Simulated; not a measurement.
Steps from a short run of molecular dynamics on a 2×2×2 supercell (16 atoms) of SnS (rocksalt), relaxed with r2SCAN; forces from PBEsol, 2×2×2 mesh, Fermi-Dirac smearing of 0.146 eV, a Langevin thermostat at fixed volume, set at 1700 K. Computed, non-magnetic; the trajectory is short and the cell small, so nothing here is a converged average. The structure comes from a prototype and may be hypothetical.

Cell vectors in Å:
```
0.0000 5.8071 5.8071
5.8071 0.0000 5.8071
5.8071 5.8071 0.0000
```

Question: At 16 fs the positions in Å are
```
Sn  -0.037  -0.031   0.039
S    3.108   2.888   2.865
Sn   2.873   2.853   0.012
S    5.976   5.789   2.815
Sn   2.893   0.060   2.947
S    5.766   2.987   5.679
Sn   5.857   2.914   2.929
S    8.697   5.697   5.748
Sn   0.093   2.911   2.953
S    2.923   5.748   5.772
Sn   2.853   5.798   2.861
S    5.592   8.692   5.914
Sn   2.916   2.926   5.776
S    6.002   5.858   8.765
Sn   5.777   5.820   5.715
S    8.594   8.681   8.729
```
What are the forces, and how far does the free energy (smearing included) lie above that of step 0, with the atoms on their sites?

Answer: 24.2 meV an atom; forces in eV/Å:
```
Sn   0.025   0.005  -0.205
S   -0.836   0.003   0.191
Sn  -0.058   0.083  -0.133
S   -0.135   0.206   0.343
Sn   0.135  -0.261  -0.124
S   -0.220  -0.209   0.513
Sn   0.101  -0.062  -0.032
S    0.065   0.187   0.064
Sn  -0.194   0.102  -0.019
S   -0.033  -0.092  -0.056
Sn   0.119   0.179   0.114
S    0.608   0.172  -0.604
Sn   0.083   0.044   0.145
S   -0.341  -0.305  -0.238
Sn  -0.015  -0.078   0.192
S    0.696   0.027  -0.151
```

Question: At 32 fs the positions in Å are
```
Sn  -0.060  -0.074   0.084
S    3.224   2.899   2.857
Sn   2.831   2.788  -0.040
S    6.188   5.799   2.780
Sn   2.904   0.073   2.974
S    5.727   3.103   5.521
Sn   5.871   2.916   2.962
S    8.688   5.606   5.656
Sn   0.211   2.955   2.944
S    2.923   5.700   5.694
Sn   2.762   5.775   2.825
S    5.438   8.693   5.913
Sn   2.961   2.941   5.731
S    6.117   5.886   8.842
Sn   5.738   5.808   5.649
S    8.568   8.684   8.712
```
What are the forces, and how far does the free energy (smearing included) lie above that of step 0, with the atoms on their sites?

Answer: 72.8 meV an atom; forces in eV/Å:
```
Sn  -0.055  -0.159  -0.316
S   -1.340   0.018   0.195
Sn  -0.115   0.177  -0.168
S   -0.897   0.264   0.502
Sn   0.669  -0.420  -0.198
S   -0.274  -0.432   1.073
Sn   0.385  -0.067  -0.531
S    0.053   0.312   0.214
Sn  -0.314   0.013   0.193
S   -0.012  -0.133  -0.081
Sn   1.026   0.293   0.111
S    1.079   0.373  -0.806
Sn  -0.017   0.028   0.146
S   -1.078  -0.360  -0.375
Sn   0.058   0.088   0.168
S    0.833   0.006  -0.128
```

Question: At 36 fs the positions in Å are
```
Sn  -0.070  -0.083   0.100
S    3.247   2.908   2.854
Sn   2.819   2.772  -0.058
S    6.243   5.797   2.782
Sn   2.904   0.067   2.978
S    5.719   3.121   5.480
Sn   5.868   2.917   2.968
S    8.675   5.595   5.638
Sn   0.237   2.963   2.938
S    2.929   5.680   5.673
Sn   2.744   5.771   2.817
S    5.416   8.698   5.890
Sn   2.972   2.952   5.725
S    6.117   5.901   8.860
Sn   5.730   5.801   5.631
S    8.580   8.710   8.705
```
What are the forces, and how far does the free energy (smearing included) lie above that of step 0, with the atoms on their sites?

Answer: 85.3 meV an atom; forces in eV/Å:
```
Sn  -0.086  -0.195  -0.364
S   -1.430   0.041   0.164
Sn  -0.095   0.219  -0.163
S   -1.296   0.299   0.466
Sn   1.000  -0.436  -0.191
S   -0.250  -0.450   1.285
Sn   0.493  -0.113  -0.762
S    0.090   0.293   0.268
Sn  -0.355   0.006   0.252
S   -0.046  -0.079  -0.070
Sn   1.138   0.298   0.089
S    1.137   0.397  -0.799
Sn  -0.068  -0.022   0.135
S   -1.109  -0.371  -0.384
Sn   0.089   0.159   0.191
S    0.789  -0.047  -0.116
```

Cost: the PBEsol dynamics run behind this (16 atoms in its input) needed 2.6 min (wall time) on 4 threads of Intel Xeon at 2.5 GHz (Skylake/Cascade Lake), with a peak memory of 1.4 GiB. Launch command: `dft run input.yaml --threads 4 --pin off --max-ram 3686MiB --backend cpu --events-out ev --progress --plain --runs-dir out`. The host was shared, so the time is rough. The program was a development build.
